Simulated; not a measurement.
## Structure search for TePd2Se5

All numbers below come from DFT PBE, scalar-relativistic, plane waves, PAW. Settings: cutoff 420 eV, Γ-centred meshes spaced at most about 0.3 Å⁻¹, and about 0.25 Å⁻¹ or finer for metals (2π included), Gaussian smearing. No spin polarisation.

Energies over the elements count from the elements' standard structures at the same level, with no fitted energy shifts.

Temperature and zero-point effects are left out. The comparison covers the computed candidates alone. No dispersion correction is applied, so the spacing and binding between layers, chains or molecules are poorly described (P-3m1), and this can change margins and order among such cells. Spin–orbit coupling, which can matter for Te, is left out. The reference forms of Se and Te are held partly by dispersion forces, which this level lacks.

Invented guesses were relaxed alike, and ends that match in structure were merged. ΔE counts from the first row. Coordination counts Se atoms around Pd and Te (those within 1.25 times the shortest such distance or 1.15 times the sum of covalent radii, 1.27 where that leaves under three; a plus sign parts nearer from farther groups; the shortest distance is added where it exceeds 1.18 times the sum of covalent radii). The ends were matched against large subsets of the Crystallography Open Database and the Materials Project, so a missing match doesn't prove that a structure is unreported.

```tsv
#	reached from	type and space group	atoms	Å³/atom	coordination	ΔE (meV/atom)	gap on mesh (eV)	in databases
1	a cell proposed by chemical analogy	Cmcm (No. 63)	16	22.7	Te 4, Pd 6	0	0.00	no match
2	a cell proposed by chemical analogy	P-3m1 (No. 164)	8	23.8	Te 6, Pd 6	15	0.00	no match
3	a cell proposed by chemical analogy	P-1 (No. 2)	8	27.6	Te 2+2, Pd 4	32	0.00	no match
4	random cell	P-6m2 (No. 187)	8	21.7	Te 6 from 3.1 Å, Pd 6	106	0.00	no match
```

The lowest: Space group Cmcm (No. 63), orthorhombic, a = 3.794 Å, b = 11.957 Å, c = 15.997 Å. Around Te lie 4 Se at 2.79–2.85 Å; Pd is surrounded by 6 Se at 2.54–2.67 Å; Se on a site of symmetry m has 2 Pd at 2.54 Å, 1 Se at 2.72 Å and 1 Te at 2.79 Å; around Se on a site of symmetry m2m lie 2 Pd at 2.67 Å and 2 Te at 2.85 Å; Se on a second site of symmetry m has 3 Pd at 2.54–2.63 Å. Its energy over the elements is −0.12 eV/atom. It lies below the elements, which doesn't yet make it stable against other compounds or structures. An observed structure of this formula, if there is one, may be missing.

```yaml
crystal:
  lattice:
    - [1.89677, -5.97847, 0.00000]
    - [1.89677, 5.97847, 0.00000]
    - [0.00000, 0.00000, 15.99662]
  atoms:
    - { symbol: Te, position: [0.53952, 0.46048, 0.25000] }
    - { symbol: Te, position: [0.46048, 0.53952, 0.75000] }
    - { symbol: Pd, position: [0.83192, 0.16808, 0.08481] }
    - { symbol: Pd, position: [0.83192, 0.16808, 0.41519] }
    - { symbol: Pd, position: [0.16808, 0.83192, 0.58481] }
    - { symbol: Pd, position: [0.16808, 0.83192, 0.91519] }
    - { symbol: Se, position: [0.47318, 0.52682, 0.41742] }
    - { symbol: Se, position: [0.47318, 0.52682, 0.08258] }
    - { symbol: Se, position: [0.86169, 0.13831, 0.25000] }
    - { symbol: Se, position: [0.19043, 0.80957, 0.07882] }
    - { symbol: Se, position: [0.19043, 0.80957, 0.42118] }
    - { symbol: Se, position: [0.52682, 0.47318, 0.58258] }
    - { symbol: Se, position: [0.52682, 0.47318, 0.91742] }
    - { symbol: Se, position: [0.13831, 0.86169, 0.75000] }
    - { symbol: Se, position: [0.80957, 0.19043, 0.92118] }
    - { symbol: Se, position: [0.80957, 0.19043, 0.57882] }
```

The second: Space group P-3m1 (No. 164), trigonal, a = 3.861 Å, c = 14.755 Å. Te is surrounded by 6 Se at 2.82 Å; around Pd lie 3 Se at 2.51 Å and 3 Se at 2.73 Å; around Se on a site of symmetry 3m lie 3 Te at 2.82 Å; Se on a site of symmetry -3m is surrounded by 6 Pd at 2.73 Å; 1 more site not described. Counting Se atoms around Pd and Te, the first has Te 4, Pd 6 and the second has Te 6, Pd 6. Cells relaxed within their symmetry can be saddle points.

Space group P-3m1 (No. 164). a = 3.861 Å, b = 3.861 Å, c = 14.755 Å, α = 90.00°, β = 90.00°, γ = 120.00°
```json
{"atom": "Te", "site": "1a", "symmetry": "-3m.", "x": "0.0000", "y": "0.0000", "z": "0.0000"}
{"atom": "Pd", "site": "2d", "symmetry": "3m.", "x": "0.6667", "y": "0.3333", "z": "0.6066"}
{"atom": "Se", "site": "2d", "symmetry": "3m.", "x": "0.6667", "y": "0.3333", "z": "0.8828"}
{"atom": "Se", "site": "1b", "symmetry": "-3m.", "x": "0.0000", "y": "0.0000", "z": "0.5000"}
{"atom": "Se", "site": "2d", "symmetry": "3m.", "x": "0.3333", "y": "0.6667", "z": "0.6844"}
```

Some candidate types were left out of the draw beforehand, so a known form may be missing.
